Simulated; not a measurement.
input.yaml

```yaml
crystal:
  lattice:
    - [-1.7346474396, 1.7346474396, 1.7346474396]
    - [1.7346474396, -1.7346474396, 1.7346474396]
    - [1.7346474396, 1.7346474396, -1.7346474396]
  atoms:
    - { symbol: Ta, position: [0.0, 0.0, 0.0] }
hamiltonian:
  xc: rpbe
  pseudopotentials:
    kind: paw
    paw:
      Ta: "pseudopotentials/Ta.paw"
basis:
  ecutwfc: 420
  fft_grid_basis: typed
kpoints:
  mp_grid: { grid: [22, 22, 22], shift: [0, 0, 0] }
magnetization:
  spin_polarized: false
scf:
  occupations: { method: fermi_dirac, width: 0.1 }
output:
  stress: true
```

and its output:

```
Engine: dft, x86_64-unknown-linux-gnu
Pseudopotentials: kind: paw
Pseudopotential: Ta, paw, valence charge 13, recommended cutoff 420 eV (normal) 
Functional definition: RPBE
  parameter kappa = 0.804
  parameter beta = 0.06672455060314922
  exchange = rpbe_x(kappa = kappa, mu = beta*pi^2/3)
  correlation = pbe_c(beta = beta)
Crystal: 1 atoms, lattice volume = 20.878 Å³
Basis set: ecut = 420 eV, 381 PW (Γ)
Bands: 11, of which v1, the nominal top of the filled ones, is band 7 counted from 1 (6 counted from 0)
Symmetry: 48 space group operations
Space group: Im-3m (ITA 229), of the structure as read, at distance tolerance 2.8e-5 Å
k-points: 328 of 10648
Non-local potential: Ta, projectors of the file, l = 0: 3, l = 1: 2, l = 2: 2, l = 3: 1
PAW form: soft (Blöchl's): semilocal exchange-correlation on the pseudo side does not see the compensation charge
PAW frozen core: Ta, regenerated for the run's functional, and the local potential with it (the file was generated under x = pbe(κ = 0.804, μ = 0.2195149727645171), c = pbe(β = 0.06672455060314922))
PAW one-centre angular grid: Ta, 590 points (default); XC on 64 Gauss nodes
Initial density: superposition of atomic densities (neutral atoms: chi_scale 0, normalization atom), corrected by the library's trained network
Initial wavefunctions: pseudopotential atomic-orbital guess
Functional: x = rpbe, c = pbe(β = 0.06672455060314922)
SCF iter   1: F=—  HF=-9944.694973 eV  |F-HF|=—  |Δ(HF+E_count)|=         —  Δρ=2.55e-3  dr2=5.71e-4  ethr=1.77e-3  ⟨swp⟩=5.1  Hψ=20053  notcnv=0
SCF iter   2: F=—  HF=-9944.695103 eV  |F-HF|=—  |Δ(HF+E_count)|=   1.30e-4  Δρ=1.44e-3  dr2=1.75e-4  ethr=4.39e-6  ⟨swp⟩=2.5  Hψ=7885  notcnv=0
SCF iter   3: F=—  HF=-9944.695255 eV  |F-HF|=—  |Δ(HF+E_count)|=   1.52e-4  Δρ=2.90e-4  dr2=7.00e-6  ethr=1.35e-6  ⟨swp⟩=2.2  Hψ=5754  notcnv=0
SCF iter   4: F=—  HF=-9944.695250 eV  |F-HF|=—  |Δ(HF+E_count)|=   4.10e-6  Δρ=1.01e-4  dr2=6.76e-7  ethr=5.39e-8  ⟨swp⟩=2.3  Hψ=5753  notcnv=0
iter 5 did not close the SCF: its close was put off for the readings that it lacked (scf_convergence_deferred on its scf_iter line)
SCF iter   5: F=-9944.695250 eV  HF=-9944.695250 eV  |F-HF|=3.42e-8  |Δ(HF+E_count)|=   2.49e-7  Δρ=3.45e-5  dr2=7.06e-8  ethr=5.20e-9  ⟨swp⟩=1.0  Hψ=3595  notcnv=0
SCF iter   6: F=-9944.695250 eV  HF=-9944.695250 eV  |F-HF|=1.42e-10  |Δ(HF+E_count)|=   2.30e-8  Δρ=2.48e-6  dr2=4.60e-10  ethr=5.43e-10  ⟨swp⟩=2.1  Hψ=13493  notcnv=0
SCF 1 converged in 6 iterations: F = -9944.695250 eV  dr2 = 4.60e-10
SCF converged after 6 iterations
Free energy (F): -9944.695250 eV
Harris-Foulkes:  -9944.695250 eV  (|F-HF|=1.42e-10)
Internal energy: -9944.645110 eV  (E = F + TS)
E sigma→0 (E₀):  -9944.670180 eV
Entropy (-TS):   -0.050140 eV (-50.140 meV/atom)
Fermi energy:    15.832514 eV
--- Per-component energies (eV) ---
  E_band       = -142.302376
  E_kinetic    = 361.278892
  E_local      = -630.400663  (includes V_loc(G=0)·N_el)
  E_nonlocal   = 12.520787
  E_hartree    = 213.503305
  E_xc         = -217.061231
  E_vxc        = -201.583267  (∫ρ·V_xc dr)
  E_paw        = -8408.086684  (= ΣΔE_a)
  E_vpaw       = -111.124708  (= ΣTr[D̂ρ^β])
  E_aug_tail   = 0.000136  (compensation charges beyond the density's cutoff)
  E_ewald      = -1276.371826
  E_core_change = -0.027827  (= ΣΔE_core)
  E_smearing   = -0.050140  (= −TS)
  E_closure    = 0.000000  (closes the sum)
  Σ components = -9944.695250   (vs F -9944.695250, Δ=0.00e0)
--- Stress (GPa, compression-positive) ---
      -17.096493       0.000000       0.000000
        0.000000     -17.096493       0.000000
       -0.000000       0.000000     -17.096493
  P = ⅓ Tr σ = -17.0965 GPa (-170.965 kbar)
```

Cost: the RPBE equation of state behind this took 7.1 s on one thread (processor not recorded). The program was a development build.
